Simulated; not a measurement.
**Convergence notes, G0W0 on LiScS2 (ordering on rocksalt)**

LiScS2 as one 4-atom ordering (R-3m) on the rocksalt lattice, relaxed with r2SCAN; one-shot G0W0 without spin-orbit coupling. These are computed values for a spin-unpolarised cell that may be hypothetical; none is a measurement.

```cif
data_structure
_symmetry_space_group_name_H-M 'R-3m:H'
_symmetry_Int_Tables_number 166
_cell_length_a 3.6904
_cell_length_b 3.6904
_cell_length_c 18.2298
_cell_angle_alpha 90.000
_cell_angle_beta 90.000
_cell_angle_gamma 120.000
_cell_volume 215.01
loop_
_atom_site_label
_atom_site_type_symbol
_atom_site_symmetry_multiplicity
_atom_site_Wyckoff_symbol
_atom_site_fract_x
_atom_site_fract_y
_atom_site_fract_z
_atom_site_occupancy
Li1 Li 3 a 0.00000 0.00000 0.00000 1
Sc1 Sc 3 b 0.33333 0.66667 0.16667 1
S1 S 6 c 0.00000 0.00000 0.24660 1
```

Gaps are read over the mesh points alone. G0W0 values are finite-basis, finite-mesh values.

| start | potentials | frequency model | mesh | empty bands | screening cutoff (eV) | Kohn-Sham gap (eV) | G0W0 gap (eV) | rough cost |
| --- | --- | --- | --- | --- | --- | --- | --- | --- |
| PBE | PAW | contour deformation | 4×4×4 | 116 | 80 | 1.49 | 2.88 | 60 core-seconds |
| PBE | PAW | contour deformation | 4×4×4 | 269 | 140 | 1.49 | 2.96 | 4 core-minutes |
| PBE | PAW | contour deformation | 4×4×4 | 495 | 210 | 1.49 | 3.00 | 14 core-minutes |
| HSE06 | PAW | contour deformation | 4×4×4 | 269 | 140 | 2.52 | 3.30 | 8 core-minutes |
| LDA | PAW | contour deformation | 4×4×4 | 269 | 140 | 1.33 | 2.88 | 4 core-minutes |
| r2SCAN | PAW | contour deformation | 4×4×4 | 269 | 140 | 1.86 | 3.12 | 5 core-minutes |
| PBE | PAW | Godby-Needs pole | 4×4×4 | 269 | 140 | 1.49 | 2.95 | 4 core-minutes |
| PBE | PAW | contour deformation | 6×6×6 | 116 | 80 | 1.50 | 2.90 | 10 core-minutes |
| PBE | norm-conserving | contour deformation | 4×4×4 | 269 | 140 | 1.50 | 2.96 | 9 core-minutes |

The quasiparticle gap on this mesh is 3.00 eV (Γ to F), against 1.49 eV from PBE: +1.51 eV. Renormalisation factors Z lie between 0.68 and 0.75.

Raising bands and cutoff together moves the gap by +0.08 eV (80 to 140 eV), then +0.04 eV (140 to 210 eV); the last step is still large, so the basis limit isn't reached. Starting from HSE06 (2.52 eV against PBE's 1.49 eV) gives 3.30 eV, +0.34 eV from G0W0@PBE at the same screening cutoff. Starting from LDA (1.33 eV against PBE's 1.49 eV) gives 2.88 eV, -0.08 eV from G0W0@PBE at the same screening cutoff. Starting from r2SCAN (1.86 eV against PBE's 1.49 eV) gives 3.12 eV, +0.16 eV from G0W0@PBE at the same screening cutoff. The Godby-Needs plasmon pole differs from contour deformation by -0.01 eV. A 6×6×6 mesh in place of 4×4×4 changes the opening over PBE by +0.01 eV (the gap on the mesh by +0.02 eV). Norm-conserving potentials (wave cutoff 1061 eV against 420 eV) shift the quasiparticle gap by 0.00 eV and the PBE gap by +0.01 eV. r2SCAN runs take a wave cutoff of 500 eV.

Hardware used for the timed runs behind this: 2 threads of Arm Neoverse V2. The hosts were shared, and the program was a development build.
